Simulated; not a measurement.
AlCuS2: input and output

The input, for the program (plane waves, PAW):

```yaml
crystal:
  lattice:
    - [0.0, 5.454915, 0.0]
    - [5.454915, 0.0, 0.0]
    - [2.727457, 2.727457, -5.303416]
  atoms:
    - { symbol: S, position: [0.375, 0.385, 0.75] }
    - { symbol: S, position: [0.615, 0.125, 0.25] }
    - { symbol: S, position: [0.875, 0.865, 0.75] }
    - { symbol: S, position: [0.135, 0.625, 0.25] }
    - { symbol: Cu, position: [0.0, 0.0, 0.0] }
    - { symbol: Cu, position: [0.75, 0.25, 0.5] }
    - { symbol: Al, position: [0.5, 0.5, 0.0] }
    - { symbol: Al, position: [0.25, 0.75, 0.5] }
  symmetry: { tolerance: 0.0003 }
kpoints:
  mp_grid: { grid: [5, 5, 5], shift: [0, 0, 0] }
  band_path:
    path:
      - [0.0, 0.0, 0.0]
      - [0.5, 0.5, 0.5]
      - [0.5, 0.5, 0.25]
      - [0.0, 0.5, 0.0]
      - [0.0, 0.0, 0.0]
      - [0.0, 0.0, -0.5]
      - [0.0, 0.36775642, -0.31612179]
      - [0.0, 0.63224358, 0.31612179]
      - [0.0, 0.0, 0.0]
      - [0.5, 0.5, 0.5]
      - [0.36775642, 0.63224358, 0.5]
    npoints: 6
magnetization:
  spin_polarized: false
scf:
  occupations: { method: fermi_dirac, width: 0.1048 }
  lower_state_search: "off"
  max_iter: 200
hamiltonian:
  pseudopotentials: { kind: paw }
  xc: lda
basis:
  ecutwfc: 420
  fft_grid_basis: typed
output:
  forces: true
  stress: true
  eigenvalues: true
  bader: true
  populations: true
  elf: true
  write_potential: true
  volumetric_format: npy
  dos:
    e_range: [-12, 8]
    de: 0.05
    projected: { site_lists: { Al: [Al], Cu: [Cu], S: [S] } }
checkpoint:
  read: saved_state
```

The saved state is an earlier solution for the same cell, perhaps on another mesh. 

Excerpt of what it printed:

```
Free energy (F): -17621.6372 eV
Harris-Foulkes:  -17621.6372 eV  (|F-HF|=7.13e-10)
Internal energy: -17621.6369 eV  (E = F + TS)
E sigma→0 (E₀):  -17621.6370 eV
Entropy (-TS):   -0.0002 eV (-0.031 meV/atom)
Fermi energy:    7.0171 eV
--- Per-component energies (eV) ---
  E_band       = -1062.2520
  E_kinetic    = 1074.2967
  E_local      = -13343.2140  (includes V_loc(G=0)·N_el)
  E_nonlocal   = 945.6298
  E_hartree    = 5931.0455
  E_xc         = -637.7396
  E_vxc        = -635.4282  (∫ρ·V_xc dr)
  E_paw        = -6365.2529  (= ΣΔE_a)
  E_vpaw       = -965.6182  (= ΣTr[D̂ρ^β])
  E_aug_tail   = 0.0004  (compensation charges beyond the density's cutoff)
  E_ewald      = -5228.0264
  E_core_change = 1.6235  (= ΣΔE_core)
  E_smearing   = -0.0002  (= −TS)
--- Forces (eV/Å), atoms counted from 1 ---
  atom   1  S     -0.2590     0.0000     0.0000
  atom   2  S      0.0000     0.2590     0.0000
  atom   3  S      0.2590     0.0000     0.0000
  atom   4  S      0.0000    -0.2590     0.0000
  atom   5  Cu     0.0000     0.0000     0.0000
  atom   6  Cu     0.0000     0.0000     0.0000
  atom   7  Al     0.0000     0.0000     0.0000
  atom   8  Al     0.0000     0.0000     0.0000
--- Stress (GPa, compression-positive) ---
       -8.7131       0.0000       0.0000
        0.0000      -8.7131       0.0000
        0.0000       0.0000      -7.8478
  P = ⅓ Tr σ = -8.4247 GPa (-84.247 kbar)
--- Bader charges: 8 sites ---
  site symbol  charge [e]  shift [e]
     0      S     -1.2980     0.0005
     1      S     -1.2980     0.0005
     2      S     -1.2980     0.0005
     3      S     -1.2980     0.0005
     4     Cu      0.4250     0.0014
     5     Cu      0.4250     0.0014
     6     Al      2.1709     0.0004
     7     Al      2.1709     0.0004
```

Absolute energies hang on the potentials; compare differences alone.

Origin: a known structure type with other elements, at an estimated volume, so it need not be a known compound.

The run behind this (8 atoms in its input) needed 2.6 min of wall time on one thread (processor not recorded). The program was a development build.
